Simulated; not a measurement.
# Sc₂Al₃As₃: a bulk modulus from differences

The cell was found from a proposed guess, not taken from experiment.

Level of theory: DFT PBE, scalar-relativistic, plane waves, PAW. The final run on the 8-atom cell used 420 eV, a Γ-centred 12×12×4 mesh, 0.10 eV smearing and no spin polarisation.

```xyz
8
Lattice="3.7683 0.0000 0.0000 -1.8841 3.2634 0.0000 0.0000 0.0000 13.1288" Properties=species:S:1:pos:R:3 pbc="T T T"
Sc    0.0000    2.1756    1.5799
Sc    1.8841    1.0878   11.5488
Al    1.8841    1.0878    8.4211
Al    0.0000    0.0000    6.5644
Al    0.0000    2.1756    4.7077
As    1.8841    1.0878    3.3268
As    0.0000    2.1756    9.8020
As    0.0000    0.0000    0.0000
```

The cell was set to several volumes, with shape and atoms relaxed at each where symmetry leaves them free. Pressure is positive in compression, and energies count from the lowest row. No row has a gap on its mesh.

```tsv
row	V (Å³/atom)	P (GPa)	ΔE (meV/atom)
1	17.760	11.82	78.7
2	18.365	?	?
3	18.971	4.92	17.1
4	19.576	2.23	3.9
5	20.182	-0.04	0.0
6	20.787	-1.93	3.9
7	21.392	-3.52	14.4
8	22.200	-5.25	36.6
```

Task: Find B = −V·ΔP/ΔV from rows 4 and 6 and from rows 1 and 3, and from the two its slope B′ and its value B0 at zero pressure.

Result: Rows 4 and 6 give −(19.576 + 20.787)/2 × (-1.93 − (2.23))/(20.787 − 19.576) = 69.3 GPa at a mean pressure of 0.15 GPa. Rows 1 and 3 give −(17.760 + 18.971)/2 × (4.92 − (11.82))/(18.971 − 17.760) = 104.6 GPa at a mean pressure of 8.37 GPa. So B′ = (104.6 − 69.3)/(8.37 − (0.15)) = 4.29 and B0 = 69.3 − 4.29 × (0.15) = 68.7 GPa. A third-order Birch–Murnaghan fit to all the energies gives B0 = 68.7 GPa and B′ = 4.8.

Task: Estimate the pressure and energy of row 2.

Result: From row 5, V0 = 20.182 × (1 + (-0.04)/68.7) = 20.170 Å³/atom. Murnaghan's form P = (B0/B′)·[(V0/V)^B′ − 1] gives (68.7/4.29) × [(20.170/18.365)^4.29 − 1] = 7.93 GPa; the computed pressure is 8.08 GPa, so the estimate is off by -0.15 GPa. The work of compression from row 3, with the mean of the two pressures, gives ΔE = 17.1 + (7.93 + 4.92)/2 × (18.971 − 18.365)/160.2 × 1000 = 41.4 meV/atom (1 eV/Å³ = 160.2 GPa); the computed value is 41.4 meV/atom.

All volumes keep the k mesh of the relaxed cell. A later test with randomly moved atoms came back to the same energy, though modes that don't fit the test's cell weren't probed.

Wall-clock times with 8 atoms in the input, where recorded: PBE cell relaxation (2 runs), 45 s to 2.4 min each; PBE fixed-volume relaxation (7 runs), 2.9 to 3.7 min each. They ran on one thread of Arm Neoverse V1. Launch command: `dft run input.yaml --threads 1 --pin off --max-ram 2560MiB --backend cpu --events-out ev --progress --plain --runs-dir out`. This isn't a like-for-like benchmark. The hosts were shared, and the program was a development build.
